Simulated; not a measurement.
Ti$_{3}$RuO$_{8}$ (Cmmm) at 2 levels of theory

One geometry, relaxed with PBE; plane waves with PAW potentials, scalar-relativistic. Collinear spin, ending at 2.0 μB a primitive cell. +U rows take U_eff Ti 4.00 eV on the d shells. Gaps are the least over mesh and band path; pressure is positive in compression.

```
CELL_PARAMETERS angstrom
3.31152 -3.27301 0.00000
3.31152 3.27301 0.00000
0.00000 0.00000 5.93950
ATOMIC_POSITIONS crystal
Ti 0.00000 0.00000 0.00000
Ti 0.50000 0.50000 0.24780
Ti 0.50000 0.50000 0.75220
Ru 0.00000 0.00000 0.50000
O 0.69467 0.30533 0.00000
O 0.69646 0.30354 0.50000
O 0.19842 0.19842 0.24601
O 0.19842 0.19842 0.75399
O 0.30533 0.69467 0.00000
O 0.30354 0.69646 0.50000
O 0.80158 0.80158 0.24601
O 0.80158 0.80158 0.75399
```

| level | cutoff (eV) | k mesh | gap (eV) | pressure (GPa) | largest moment (μB) |
| --- | --- | --- | --- | --- | --- |
| PBE | 420 | 8×8×6 | 0 | 0.0 | 1.05 |

**Question.** What comes out on the same cell with PBE+U?

**Answer.**
```
level  cutoff (eV)  k mesh  gap (eV)  pressure (GPa)  largest moment (μB)
PBE+U          420   8×8×6         0             2.8                 1.05
```

The state reached may not be the lowest one.

It was reached by relaxing an invented guess, and it needn't be the stable form of this composition.

Cost: 3 of the runs behind this (inputs of 12 atoms) needed 6.6 to 34 min of wall time each, on one thread of AMD EPYC (Zen 3). Of these: PBE+U single point, 10 min; PBE cell relaxation, 34 min. The times give a sense of scale, and aren't a controlled comparison. The hosts were shared, so the times are rough. The program was a development build.
